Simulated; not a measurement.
Theory: DFT PBE, scalar-relativistic, plane waves, PAW. All cells share a 420 eV cutoff and Γ-centred k meshes spaced at most about 0.3 Å⁻¹ (about 0.25 or finer for metals, 2π included). No spin polarisation.

The zero of energy is the elements' standard structures at the same level; no fitted shifts are applied.

Temperature and zero-point effects are left out. Only the structures computed here compete, so a lower one can exist. No dispersion correction is applied, so the spacing and binding between layers, chains or molecules are poorly described. Spin–orbit coupling, which can matter for Sb, is left out. Kohn–Sham gaps at this level usually fall short of measured ones. The missing spin–orbit coupling can work the other way here. The reference forms of S and Se are held partly by dispersion forces, which this level lacks.

A search for InSbSeS2 gave 4 distinct relaxed structures. Coordination counts S or Se atoms around In and Sb (for each partner element, those within 1.25 times its shortest distance or 1.15 times the sum of covalent radii, where it is the nearest in units of that sum or under 1.3; the shortest distance is added where it exceeds 1.18 times the sum of covalent radii). Cells relaxed within their symmetry can be saddle points.

Question: Which structure of InSbSeS2 came out lowest?

Answer: The one with space group P3m1 (No. 156), reached from: LaZnAgAs2 type (P3m1). It has a = 3.872 Å, c = 10.188 Å, 26.5 Å³/atom, a gap of 0.43 eV on the mesh. In has 3 S at 2.56 Å and 3 S at 2.82 Å; Sb is surrounded by 3 Se at 2.80 Å and 3 S at 2.99 Å; Se has 3 Sb at 2.80 Å; around S on its first site lie 3 In at 2.56 Å; 1 more site not described. Its energy over the elements is −0.327 eV/atom. Whether it is stable depends on the other phases of the system, which aren't compared here. An observed structure of this formula, if there is one, may be missing.

```
In Sb Se S
1.0
     3.87209    0.00000    0.00000
    -1.93605    3.35333    0.00000
     0.00000    0.00000   10.18830
In Sb Se S
1 1 1 2
Direct
  0.33333 0.66667 0.98812
  0.66667 0.33333 0.62344
  0.00000 0.00000 0.45864
  0.66667 0.33333 0.11081
  0.00000 0.00000 0.81899
```

Question: How much higher is the P4/mmm structure with 25.9 Å³/atom and coordination In 6, Sb 4 from 3.5 Å (reached from: BaTaNO2 type (P4/mmm))?

Answer: 0.69 eV/atom. It has no gap on its mesh.

Question: How much higher is the P4/mmm structure with 28.4 Å³/atom and coordination In 4, Sb 4 from 3.4 Å (reached from: BaTaNO2 type (P4/mmm))?

Answer: 0.97 eV/atom. It has no gap on its mesh.

Some candidate types were left out of the draw beforehand, so a known form may be missing.
